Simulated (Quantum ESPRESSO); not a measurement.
Runs of Quantum ESPRESSO 7.5 on LiTiO2. Symmetry: R-3m, No. 166, trigonal system. Conventional cell: a = 2.977 Å, b = 2.977 Å, c = 16.209 Å, α = 90.00°, β = 90.00°, γ = 120.00°. Li (site symmetry -3m) has 6 O at 2.36 Å as nearest neighbours. Around Ti (site symmetry -3m) lie 6 O at 2.03 Å. O (site symmetry 3m) is surrounded by 3 Ti at 2.03 Å. The cell comes from a database or a generator and needn't be the stable form of this composition.

| level | form of the LDA correlation | gap on the mesh (eV) | pressure (GPa) | moment (μB) | largest force (eV/Å) |
| --- | --- | --- | --- | --- | --- |
| LDA+U | PZ81 | none | -6.5 | 0.00 | 1.57 |
| PW91+U | - | 0.96 | 7.0 | 0.00 | (a) |
| PBEsol+U | - | none | -1.8 | 0.00 | 1.75 |
| RPBE+U | - | (b) | 10.9 | 0.00 | 2.16 |
| revPBE+U | - | none | 7.3 | 0.00 | 2.06 |
| PBE+U | - | none | 4.4 | 0.00 | 1.94 |

Alike in all rows: task single point; potentials or basis PseudoDojo 0.5 SR PBE standard; spin collinear, antiferromagnetic start; Ti d U = 3 eV; cell as given; k mesh 2 × 4 × 4; cutoff (eV) 1143; smearing gaussian 0.05 eV; the mesh is coarse, so values aren't converged.

Problem. Fill in the values left out.

Solution. (a) 1.96; (b) 1.04.

Caveats: all runs use coarse meshes; the potentials were made for another functional, which shifts forces and pressure (some runs); forces of over 1 eV/Å show positions far from the minimum, so gaps and moduli don't describe the material at rest (some runs).

A k mesh can miss the band edges.

A gap of «none» marks a metal or a gap under the smearing width.

Wall times with 8 atoms in the input: PW91+U single point, 5.3 min; RPBE+U single point, 6.3 min; PBEsol+U single point, 6.4 min; LDA+U single point, 8.9 min; PBE+U single point, 11 min; revPBE+U single point, 11 min. They ran on 2 MPI ranks of Arm Neoverse V1. Launch command: `OMP_NUM_THREADS=1 mpirun -n 2 pw.x -nk 2 -in pw.in > pw.out`. The times give a sense of scale, and aren't a controlled comparison. The hosts were shared with other jobs, which can slow a run.
